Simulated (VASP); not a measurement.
# MgTe (P6_3/mmc) in VASP: single point with HSE06

Aim: the single point of MgTe with HSE06.

All numbers are computed with VASP 6.6.1; they aren't measurements. Logs are shortened: lines on timing, memory, paths and dates and some standing lists are left out, and cuts for length are marked.

### 1 Starting point

Symmetry: P6_3/mmc, No. 194, hexagonal system. The conventional cell has a = 4.210 Å, b = 4.210 Å, c = 6.861 Å, α = 90.00°, β = 90.00°, γ = 120.00°. Around Mg (site symmetry -3m) lie 6 Te at 2.98 Å. Te (site symmetry -6m2) has 6 Mg at 2.98 Å as nearest neighbours.

The cell was built by a generator and needn't be a form met in nature.

### 2 Single point, HSE06

POSCAR

```
MgTe
1.0
    4.2102256332      0.0000000000      0.0000000000
   -2.1051128166      3.6461623540      0.0000000000
    0.0000000000      0.0000000000      6.8610786137
Mg Te
2 2
Direct
    0.0000000000      0.0000000000      0.0000000000
    0.0000000000      0.0000000000      0.5000000000
    0.3333333333      0.6666666667      0.2500000000
    0.6666666667      0.3333333333      0.7500000000
```

INCAR.step1

```
ALGO = Normal
EDIFF = 1E-5
ENCUT = 520
GGA = PE
ISIF = 2
ISMEAR = 0
LASPH = T
LREAL = F
LWAVE = T
NBANDS = 16
NELM = 100
PREC = Accurate
SIGMA = 0.01
```

INCAR.step2

```
ALGO = Normal
EDIFF = 1E-6
ENCUT = 520
GGA = PE
HFSCREEN = 0.2079
ISIF = 2
ISMEAR = 0
ISTART = 1
LASPH = T
LCHARG = T
LELF = T
LHFCALC = T
LREAL = F
LVHAR = T
LWAVE = F
NBANDS = 16
NELM = 100
PREC = Accurate
PRECFOCK = Normal
SIGMA = 0.01
```

KPOINTS

```
k-points
0
Gamma
  6 6 2
```

Potentials or basis: VASP PAW PBE potentials, release 64 (Mg, Te).

Run with:

```bash
$ cat potpaw_PBE.64/Mg/POTCAR potpaw_PBE.64/Te/POTCAR > POTCAR
$ cp INCAR.step1 INCAR
$ mpirun -np 1 vasp_std > vasp.out
$ cp INCAR.step2 INCAR
$ mpirun -np 1 vasp_std > vasp.out
```

OUTCAR:

```text
EDIFF = 1E-6
   ENCUT = 520
   GGA = PE
   HFSCREEN = 0.2079
   ISIF = 2
   ISMEAR = 0
   ISTART = 1
   LASPH = T
   LHFCALC = T
   LREAL = F
   NELM = 100
   PREC = Accurate
   PRECFOCK = Normal

 ion  position               nearest neighbor table
   1  0.000  0.000  0.000-   3 2.98   4 2.98   3 2.98   4 2.98   4 2.98   3 2.98   2 3.43   2 3.43

   2  0.000  0.000  0.500-   3 2.98   4 2.98   3 2.98   4 2.98   4 2.98   3 2.98   1 3.43   1 3.43

   3  0.333  0.667  0.250-   1 2.98   2 2.98   1 2.98   2 2.98   1 2.98   2 2.98
   4  0.667  0.333  0.750-   1 2.98   2 2.98   1 2.98   2 2.98   1 2.98   2 2.98

  LATTYP: Found a hexagonal cell.
 ALAT       =     4.2102256332
 C/A-ratio  =     1.6296225455

  Lattice vectors:

 A1 = (   4.2102256332,   0.0000000000,   0.0000000000)
 A2 = (  -2.1051128166,   3.6461623540,   0.0000000000)
 A3 = (   0.0000000000,   0.0000000000,   6.8610786137)

Analysis of symmetry for initial positions (statically):
=====================================================================
 Subroutine PRICEL returns:
 Original cell was already a primitive cell.

 Routine SETGRP: Setting up the symmetry group for a
 hexagonal supercell.

 Subroutine GETGRP returns: Found 24 space group operations
 (whereof 12 operations were pure point group operations)
 out of a pool of 24 trial point group operations.

The static configuration has the point symmetry D_3d.
 The point group associated with its full space group is D_6h.

Analysis of symmetry for dynamics (positions and initial velocities):
=====================================================================
 Subroutine PRICEL returns:
 Original cell was already a primitive cell.

 Routine SETGRP: Setting up the symmetry group for a
 hexagonal supercell.

 Subroutine GETGRP returns: Found 24 space group operations
 (whereof 12 operations were pure point group operations)
 out of a pool of 24 trial point group operations.

The dynamic configuration has the point symmetry D_3d.
 The point group associated with its full space group is D_6h.

 Subroutine INISYM returns: Found 24 space group operations
 (whereof 12 operations are pure point group operations),
 and found     1 'primitive' translations

----------------------------------------------------------------------------------------

                                     Primitive cell

  volume of cell :     105.3256

  direct lattice vectors                    reciprocal lattice vectors
     4.210225633  0.000000000  0.000000000     0.237516962  0.137130482  0.000000000
    -2.105112817  3.646162354  0.000000000     0.000000000  0.274260963  0.000000000
     0.000000000  0.000000000  6.861078614     0.000000000  0.000000000  0.145749678

  length of vectors
     4.210225633  4.210225633  6.861078614     0.274260963  0.274260963  0.145749678

  position of ions in fractional coordinates (direct lattice)
     0.000000000  0.000000000  0.000000000
     0.000000000  0.000000000  0.500000000
     0.333333333  0.666666667  0.250000000
     0.666666667  0.333333333  0.750000000

  ion indices of the primitive-cell ions
   primitive index   ion index
                 1           1
                 2           2
                 3           3
                 4           4

----------------------------------------------------------------------------------------

 KPOINTS: k-points

Automatic generation of k-mesh.
 Grid dimensions read from file:
 generate k-points for:    6    6    2

 Generating k-lattice:

  Cartesian coordinates                     Fractional coordinates (reciprocal lattice)
     0.039586160  0.022855080  0.000000000     0.166666667  0.000000000  0.000000000
     0.000000000  0.045710161  0.000000000     0.000000000  0.166666667  0.000000000
     0.000000000  0.000000000  0.072874839     0.000000000  0.000000000  0.500000000

  Length of vectors
     0.045710161  0.045710161  0.072874839

  Shift w.r.t. Gamma in fractional coordinates (k-lattice)
     0.000000000  0.000000000  0.000000000

 Subroutine IBZKPT returns following result:
 ===========================================

 Found     14 irreducible k-points:

 Following reciprocal coordinates:
            Coordinates               Weight
  0.000000  0.000000  0.000000      1.000000
  0.166667  0.000000  0.000000      6.000000
  0.333333 -0.000000  0.000000      6.000000
  0.500000  0.000000  0.000000      3.000000
  0.166667  0.166667  0.000000      6.000000
  0.333333  0.166667  0.000000     12.000000
  0.333333  0.333333  0.000000      2.000000
  0.000000  0.000000  0.500000      1.000000
  0.166667  0.000000  0.500000      6.000000
  0.333333 -0.000000  0.500000      6.000000
  0.500000  0.000000  0.500000      3.000000
  0.166667  0.166667  0.500000      6.000000
  0.333333  0.166667  0.500000     12.000000
  0.333333  0.333333  0.500000      2.000000
   k-points           NKPTS =     14   k-points in BZ     NKDIM =     72   number of bands    NBANDS=     16
   number of dos      NEDOS =    301   number of ions     NIONS =      4
   total plane-waves  NPLWV =  55296
   dimension x,y,z NGX =    32 NGY =   32 NGZ =   54
   dimension x,y,z NGXF=    64 NGYF=   64 NGZF=  108
   ions per type =               2   2
   NGX,Y,Z   is equivalent  to a cutoff of  12.64, 12.64, 13.08 a.u.
   NGXF,Y,Z  is equivalent  to a cutoff of  25.27, 25.27, 26.17 a.u.
 SYSTEM =  unknown system
   PREC   = accura    normal or accurate (medium, high low for compatibility)
   ISTART =      1    job   : 0-new  1-cont  2-samecut
   ICHARG =      0    charge: 1-file 2-atom 10-const
   ISPIN  =      1    spin polarized calculation?
   LNONCOLLINEAR =      F non collinear calculations
   LSORBIT =      F    spin-orbit coupling
   LASPH  =      T    aspherical Exc in radial PAW
   ENCUT  =  520.0 eV  38.22 Ry    6.18 a.u.   7.83  7.83 12.76*2*pi/ulx,y,z
   NELM   =    100;   NELMIN=  2; NELMDL=  0     # of ELM steps
   EDIFF  = 0.1E-05   stopping-criterion for ELM
   LREAL  =      F    real-space projection
   EDIFFG = 0.1E-04   stopping-criterion for IOM
   NSW    =      0    number of steps for IOM
   IBRION =     -1    ionic relax: 0-MD 1-quasi-New 2-CG
   NFREE  =      0    steps in history (QN), initial steepest desc. (CG)
   ISIF   =      2    stress and relaxation
   ISYM   =      3    0-nonsym 1-usesym 2-fastsym
   POTIM  = 0.5000    time-step for ionic-motion
   TEBEG  =    0.0;   TEEND  =   0.0 temperature during run
   PSTRESS=    0.0 pullay stress
   NELECT =      16.0000    total number of electrons
   NUPDOWN=      -1.0000    fix difference up-down
   EMIN   =  10.00;   EMAX   =-10.00  energy-range for DOS
   EFERMI =   0.00;   METHOD = LEGACY
   ISMEAR =     0;   SIGMA  =   0.01  broadening in eV -4-tet -1-fermi 0-gaus
   EFERMI_NEDOS =   21; number of points for ismear=-14 and -15
   IALGO  =     38    algorithm
   IMIX   =      1    mixing-type and parameters
     AMIX     =   0.40;   BMIX     =  1.00
     AMIX_MAG =   1.60;   BMIX_MAG =  1.00
  volume/ion in A,a.u.               =      26.33       177.69
  Fermi-wavevector in a.u.,A,eV,Ry     =   0.873515  1.650703 10.381626  0.763028
  Thomas-Fermi vector in A             =   1.992916
   LORBIT       =      0    0 simple, 1 ext, 2 COOP (PROOUT), +10 PAW based schemes
   GGA     = PE    functional components
   LHFCALC =     T    Hartree Fock is set to
   PRECFOCK=normal    Normal, Fast or Accurate (Low or Medium for compatibility)
   ENCUT4O =  -1.0   cutoff for four orbital integrals eV
   NKREDX  =     1    reduce k-point grid by
   NKREDY  =     1    reduce k-point grid by
   NKREDZ  =     1    reduce k-point grid by
   AEXX    =    0.2500 exact exchange contribution
   HFSCREEN=    0.2079 screening length (either q_TF or 0.3 A-1)
   HFSCREENC=   0.2079 screening length for correlation (either q_TF or 0.3 A-1)
   ENCUTFOCK=  -1.0 apply spherical cutoff to Coloumb kernel
   IVDW    =     0    specifies the selected vdW correction
   LEPSILON=     F    determine dielectric tensor
   LRPA    =     F    only Hartree local field effects (RPA)
 non-spin polarized calculation
 Gauss-broadening in eV      SIGMA  =   0.01
  energy-cutoff  :      520.00
  volume of cell :      105.33
 maximum number of plane-waves:      2852
 NGX is ok and might be reduce to    32
  NGX = 24; NGY = 24; NGZ = 40

 number of electron      16.0000000 magnetization

 Free energy of the ion-electron system (eV)
  ---------------------------------------------------
  ext. energy  EPLUGINS =         0.00000000
  ---------------------------------------------------
  free energy    TOTEN  =       -14.91209328 eV

  energy without entropy =      -14.91209328  energy(sigma->0) =      -14.91209328

 E-fermi :   4.2058     XC(G=0):  -7.5624

 val. band max:        4.1024074104   @ k =   0.0000   0.0000   0.0000
 cond. band min:       5.5817791849   @ k =   0.3333   0.3333   0.0000
 fundamental gap:      1.4793717744
 Fermi energy:         4.2057657794

 k-point     1 :       0.0000    0.0000    0.0000
  band No.  band energies     occupation
      1      -8.4441      2.00000
      2      -7.1726      2.00000
      3      -1.2291      2.00000
      4       3.4827      2.00000
      5       3.4827      2.00000
      6       3.9400      2.00000
[... 8 lines left out ...]
     15      11.3464      0.00000
     16      11.6690      0.00000

 k-point     2 :       0.1667    0.0000    0.0000
  band No.  band energies     occupation
      1      -8.2194      2.00000
      2      -7.0470      2.00000
      3      -0.9087      2.00000
      4       1.8680      2.00000
      5       2.6092      2.00000
      6       2.9464      2.00000
[... 8 lines left out ...]
     15      10.9828      0.00000
     16      11.5042      0.00000

 k-point     3 :       0.3333   -0.0000    0.0000
  band No.  band energies     occupation
      1      -7.6421      2.00000
      2      -6.8190      2.00000
      3      -0.1378      2.00000
      4      -0.0024      2.00000
      5       0.9347      2.00000
      6       2.2981      2.00000
[... 8 lines left out ...]
     15      12.5381      0.00000
     16      13.0012      0.00000

 k-point     4 :       0.5000    0.0000    0.0000
  band No.  band energies     occupation
      1      -7.1762      2.00000
      2      -6.8130      2.00000
      3      -0.9435      2.00000
      4       0.2194      2.00000
      5       0.9495      2.00000
      6       2.0483      2.00000
[... 8 lines left out ...]
     15      12.6296      0.00000
     16      13.1613      0.00000

 k-point     5 :       0.1667    0.1667    0.0000
  band No.  band energies     occupation
      1      -7.8143      2.00000
      2      -6.8644      2.00000
      3      -0.2918      2.00000
      4       0.6106      2.00000
      5       1.0354      2.00000
      6       2.6698      2.00000
[... 8 lines left out ...]
     15      12.3744      0.00000
     16      12.6294      0.00000

 k-point     6 :       0.3333    0.1667    0.0000
  band No.  band energies     occupation
      1      -7.2292      2.00000
      2      -6.7621      2.00000
      3      -0.6976      2.00000
      4       0.4806      2.00000
      5       0.7868      2.00000
      6       1.5850      2.00000
[... 8 lines left out ...]
     15      12.0738      0.00000
     16      13.7438      0.00000
[... 77 lines left out ...]
 k-point    11 :       0.5000    0.0000    0.5000
  band No.  band energies     occupation
      1      -6.9877      2.00000
      2      -6.9877      2.00000
      3      -0.8897      2.00000
      4      -0.8897      2.00000
      5       2.4968      2.00000
      6       2.4968      2.00000
[... 8 lines left out ...]
     15      12.3696      0.00000
     16      12.3696      0.00000

 k-point    12 :       0.1667    0.1667    0.5000
  band No.  band energies     occupation
      1      -7.3898      2.00000
      2      -7.3898      2.00000
      3       0.2899      2.00000
      4       0.2899      2.00000
      5       1.9934      2.00000
      6       1.9934      2.00000
[... 8 lines left out ...]
     15      11.5127      0.00000
     16      11.5127      0.00000

 k-point    13 :       0.3333    0.1667    0.5000
  band No.  band energies     occupation
      1      -6.9969      2.00000
      2      -6.9969      2.00000
      3      -0.5236      2.00000
      4      -0.5236      2.00000
      5       1.3466      2.00000
      6       1.3466      2.00000
[... 8 lines left out ...]
     15      12.8544      0.00000
     16      12.8544      0.00000

 k-point    14 :       0.3333    0.3333    0.5000
  band No.  band energies     occupation
      1      -6.8536      2.00000
      2      -6.8536      2.00000
      3      -0.1537      2.00000
      4      -0.1537      2.00000
      5       0.1714      2.00000
      6       0.1714      2.00000
[... 8 lines left out ...]
     15      12.6739      0.00000
     16      12.6739      0.00000

------------------------ aborting loop because EDIFF is reached ----------------------------------------

  FORCE on cell =-STRESS in cart. coord.  units (eV):
  Direction    XX          YY          ZZ          XY          YZ          ZX
  --------------------------------------------------------------------------------------
  -------------------------------------------------------------------------------------
  Total       -0.4463673     -0.4463673     -0.5286030      0.0000000      0.0000000      0.0000000
  in kB       -6.7899904     -6.7899904     -8.0409333      0.0000000      0.0000000      0.0000000
  external PRESSURE =      -7.2069713 kB  Pullay stress =       0.0000000 kB

 VOLUME and BASIS-vectors are now :
 -----------------------------------------------------------------------------
  energy-cutoff  :      520.00
  volume of cell :      105.33
      direct lattice vectors                 reciprocal lattice vectors
     4.210225633  0.000000000  0.000000000     0.237516962  0.137130482  0.000000000
    -2.105112817  3.646162354  0.000000000     0.000000000  0.274260963  0.000000000
     0.000000000  0.000000000  6.861078614     0.000000000  0.000000000  0.145749678

 POSITION                                       TOTAL-FORCE (eV/Angst)
 -----------------------------------------------------------------------------------
      0.00000      0.00000      0.00000        -0.000000      0.000000     -0.000000
      0.00000      0.00000      3.43054        -0.000000      0.000000     -0.000000
     -0.00000      2.43077      1.71527         0.000000     -0.000000      0.000000
      2.10511      1.21539      5.14581         0.000000      0.000000     -0.000000
 -----------------------------------------------------------------------------------
    total drift:                                0.000003     -0.000045     -0.000043

  FREE ENERGIE OF THE ION-ELECTRON SYSTEM (eV)
  ---------------------------------------------------
  free  energy   TOTEN  =       -14.9120932775 eV

  energy  without entropy=      -14.9120932775  energy(sigma->0) =      -14.91209328
```

Wall time 14 min (1 thread of AMD EPYC 9R45 (Zen 5), shared host); peak memory 0.32 GiB.

What came out:

| Quantity | Value |
| --- | --- |
| Free energy | -14.9121 eV |
| Pressure | -0.7 GPa |
| Band gap on the k mesh | 1.48 eV, indirect (least direct gap 2.57 eV) |

Levels at points of the mesh, in eV from the valence-band top:
| k point | band 4 | band 5 | band 6 | band 7 | band 8 | band 9 | band 10 | band 11 | band 12 | band 13 |
| --- | --- | --- | --- | --- | --- | --- | --- | --- | --- | --- |
| (0.00, 0.00, 0.00) | -0.62 | -0.62 | -0.16 | -0.16 | 0.00 | 2.57 | 3.66 | 5.93 | 6.20 | 6.20 |
| (0.50, 0.00, 0.00) | -3.88 | -3.15 | -2.05 | -1.98 | -0.63 | 2.96 | 3.11 | 4.00 | 5.22 | 7.51 |
| (0.00, 0.00, 0.50) | -3.21 | -0.38 | -0.38 | -0.38 | -0.38 | 3.70 | 3.70 | 5.83 | 5.83 | 5.83 |
| (0.50, 0.00, 0.50) | -4.99 | -1.61 | -1.61 | -1.46 | -1.46 | 2.80 | 2.80 | 4.37 | 4.37 | 7.44 |

Caveat: the k mesh is coarse (spacing up to 0.46 Å⁻¹), so the values aren't converged, least of all with exact exchange; the PAW data sets were made with another functional, which shifts forces and pressure a little; spin-orbit coupling is left out, which moves the levels of the heavy elements.
